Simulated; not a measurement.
Level of theory: DFT PBE, scalar-relativistic, plane waves, PAW. Settings: cutoff 420 eV, Γ-centred meshes spaced at most about 0.3 Å⁻¹, and about 0.25 Å⁻¹ or finer for metals (2π included), Gaussian smearing. No spin polarisation.

Formation energies are uncorrected and refer to the elements' standard structures at the same level.

These are static total energies at zero pressure. Only the structures computed here compete, so a lower one can exist. The reference form of S is held partly by dispersion forces, which this level lacks.

A search for Mg3CdS2 gave 6 distinct relaxed structures. Coordination counts S atoms around Cd and Mg (those within 1.25 times the shortest such distance or 1.15 times the sum of covalent radii; the shortest distance is added where it is long for a bond; a slash parts the counts of unlike sites). Cells relaxed within their symmetry can be saddle points.

Task: What is the best candidate for Mg3CdS2?

Result: The one with space group P6/mmm (No. 191), reached from: NaSn2Pd3 type (P6mm), changed on relaxing. It has a = 6.540 Å, c = 3.581 Å, 22.1 Å³/atom, no gap on the mesh. Mg is surrounded by 4 S at 2.60 Å, 2 Cd at 3.27 Å and 4 Mg at 3.27 Å; Cd has 6 Mg at 3.27 Å and 2 Cd at 3.58 Å; S is surrounded by 6 Mg at 2.60 Å. Its energy over the elements is −0.65 eV/atom. A negative formation energy is needed for stability but isn't enough: competing phases decide. An observed structure of this formula, if there is one, may be missing.

```xyz
6
Lattice="6.5399 0.0000 0.0000 -3.2699 5.6637 0.0000 0.0000 0.0000 3.5811" Properties=species:S:1:pos:R:3 pbc="T T T"
Mg   -1.6350    2.8318    0.0000
Mg    3.2699    0.0000    0.0000
Mg    1.6350    2.8318    0.0000
Cd    0.0000    0.0000    0.0000
S     3.2699    1.8879    1.7906
S     0.0000    3.7758    1.7906
```

Task: How much higher is the P-6m2 structure with 61.6 Å³/atom and coordination Mg 2, Cd 2 from 4.0 Å (reached from: random cell)?

Result: 0.41 eV/atom. Its gap on the mesh is 0.54 eV.

Task: How much higher is the P-6m2 structure with 22.7 Å³/atom and coordination Mg 6 from 3.1 Å/6 from 3.4 Å, Cd 6 from 3.4 Å (reached from: Ce2NiGe3 type (P-6m2))?

Result: 0.73 eV/atom. It has no gap on its mesh.
